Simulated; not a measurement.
The calculation used DFT PBE, scalar-relativistic, plane waves, PAW. Settings: cutoff 420 eV, Γ-centred meshes spaced at most about 0.3 Å⁻¹ (2π included), Gaussian smearing. No spin polarisation in the final relaxations.

All energies are static (0 K, no zero-point motion).

Two forms of AlGaO3 were relaxed alike.

A. Space group R-3 (No. 148), trigonal, a = 4.929 Å, c = 13.400 Å. Al is surrounded by 6 O at 1.89–1.98 Å; Ga is surrounded by 3 O at 1.93 Å and 3 O at 2.13 Å; O has 2 Al at 1.89–1.98 Å, 1 Ga at 1.93 Å and 1 Ga at 2.13 Å.

B. Space group R3c (No. 161), trigonal, a = 4.933 Å, c = 13.337 Å. Al has 6 O at 1.89–1.99 Å; Ga has 3 O at 1.93 Å and 3 O at 2.12 Å; around O lie 2 Al at 1.89–1.99 Å, 1 Ga at 1.93 Å and 1 Ga at 2.12 Å.

Problem. Which placement of the atoms is lower in energy, and by how much?

Solution. They are level within the accuracy (1 meV/atom apart, with A the lower in these runs). The two share one framework of sites and differ in which element sits where. A has the ilmenite type, space group R-3 (No. 148), 9.4 Å³/atom and a gap of 3.79 eV on its mesh; B has Al and Ga ordered on corundum sites, space group R3c (No. 161), 9.4 Å³/atom and a gap of 3.66 eV. Counting O atoms around Al and Ga (those within 1.25 times the shortest such distance or 1.15 times the sum of covalent radii; a plus sign parts nearer from farther groups), A and B both have Al 6, Ga 3+3. Both come from invented guesses.

Kohn–Sham gaps at this level usually fall short of measured ones.

Run times: of two of the runs behind this (PBE cell relaxation; inputs of 10 atoms), the shorter took 27 s of wall time and the longer 32 s, on one thread of Intel Xeon Platinum 8259CL (Skylake/Cascade Lake). Launch command: `dft run input.yaml --threads 1 --pin off --max-ram 2560MiB --backend cpu --events-out ev --progress --plain --runs-dir out`. The hosts were shared, so the times are rough. The program was a development build.
